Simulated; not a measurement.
The calculation used DFT PBE, scalar-relativistic, plane waves, PAW. All cells share a 420 eV cutoff and Γ-centred k meshes spaced at most about 0.3 Å⁻¹ (2π included). No spin polarisation.

All energies are static (0 K, no zero-point motion).

Two forms of Sc2SnSe5 were relaxed alike.

A.

```
Sc Sn Se
1.0
     3.87676    0.00000    0.00000
    -1.93838    3.35738    0.00000
     0.00000    0.00000   17.45609
Sc Sn Se
2 1 5
Direct
  0.66667 0.33333 0.39766
  0.33333 0.66667 0.60234
  0.00000 0.00000 0.00000
  0.66667 0.33333 0.09126
  0.33333 0.66667 0.90874
  0.33333 0.66667 0.32041
  0.66667 0.33333 0.67959
  0.00000 0.00000 0.50000
```

B.

```
Sc Sn Se
1.0
     1.93840    1.11913   17.67298
    -1.93840    1.11913   17.67298
     0.00000   -2.23827   17.67298
Sc Sn Se
2 1 5
Direct
  0.20036 0.20036 0.20036
  0.79964 0.79964 0.79964
  0.00000 0.00000 0.00000
  0.50000 0.50000 0.50000
  0.89245 0.89245 0.89245
  0.10755 0.10755 0.10755
  0.69671 0.69671 0.69671
  0.30329 0.30329 0.30329
```

Question: Which would you expect to be lower, and how large is the difference?

Answer: They are level within the accuracy (under 1 meV/atom apart). A has space group P-3m1 (No. 164), 28.4 Å³/atom and a gap of 0.79 eV on its mesh; B has space group R-3m (No. 166), 28.8 Å³/atom and a gap of 0.79 eV. In A, around Sc lie 3 Se at 2.61 Å and 3 Se at 2.86 Å; Sn has 6 Se at 2.75 Å; Se on a site of symmetry 3m has 3 Sn at 2.75 Å; 2 more sites not described. In B, Sc is surrounded by 3 Se at 2.61 Å and 3 Se at 2.86 Å; Sn is surrounded by 6 Se at 2.75 Å; around Se on a site of symmetry -3m lie 6 Sc at 2.86 Å; 2 more sites not described. Both come from invented guesses.

Weakly bound directions are ill-defined at this level, which has no dispersion term (P-3m1, R-3m), and this can change margins and order among such cells. Kohn–Sham gaps at this level usually fall short of measured ones. Cells relaxed within their symmetry can be saddle points.
